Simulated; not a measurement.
# LaHg: smearing entropy term against volume per atom

All results are calculated. Kohn-Sham gap and band edges on the k mesh of a periodic cell at fixed atoms; k points in fractions of the reciprocal cell vectors; the gap counts as zero where a band crosses the Fermi level or it is under half the smearing width; plane waves with PAW datasets, Gamma-centred k mesh.

Cell of the first row (space group Pm-3m, No. 221):
```
CELL_PARAMETERS angstrom
3.69380 0.00000 0.00000
0.00000 3.69380 0.00000
0.00000 0.00000 3.69380
ATOMIC_POSITIONS crystal
La 0.00000 0.00000 0.00000
Hg 0.50000 0.50000 0.50000
```

Settings of every row: functional PBE; dispersion none; spin none; wave cutoff 420 eV; k mesh 12x12x12; occupations gaussian; smearing width 0.15 eV.

Limits: no spin-orbit coupling, which can matter with elements this heavy; the cell comes from a prototype or a list of computed structures and needn't be the stable phase.

| row | volume per atom (Å³) | smearing entropy term (meV/atom) |
| --- | --- | --- |
| 1 | 25.199 | -12.52 |
| 2 | 27.805 | ? |
| 3 | 28.399 | -16.38 |
| 4 | 28.888 | -16.88 |
| 5 | 29.999 | -17.85 |
| 6 | 31.527 | -18.89 |
| 7 | 31.599 | -18.93 |
| 8 | 33.199 | -19.75 |
| 9 | 34.728 | -20.41 |

Question: what smearing entropy term should row 2 give?

Worked fit of smearing entropy term. Take t = volume per atom − 30, in Å³. The shown rows have t = -4.801, -1.601, -1.112, -0.001, 1.527, 1.599, 3.199, 4.728. Least squares give smearing entropy term = −17.815 − 0.8147 × t + 0.0589 × t² meV/atom; a straight line predicts inner rows, each left out in turn, worse (root mean square 0.43 against 0.055 meV/atom). The rows lie off it by 0.03, -0.02, -0.04, -0.04, 0.03, 0.04, 0.07, -0.06 (root mean square 0.044 meV/atom). The withheld row has t = -2.195, so the fit gives −17.815 − 0.8147 × (-2.195) + 0.0589 × (-2.195)² = -15.74 meV/atom.

The calculation gave -15.73 meV/atom. The fit lies 0.01 meV/atom (0.13 % of the column's range) below it, one unit of the last digit.

Run times: 9 timed runs behind this (PBE single point; inputs of 2 atoms) took 2.3 to 3.7 s of wall time each (median 2.7 s), on 2 threads of Arm Neoverse V1. Launch command: `dft run input.yaml --threads 2 --pin off --max-ram 5120MiB --backend cpu --events-out ev --progress --plain --runs-dir out`. The hosts were shared with other jobs. The program was a development build.
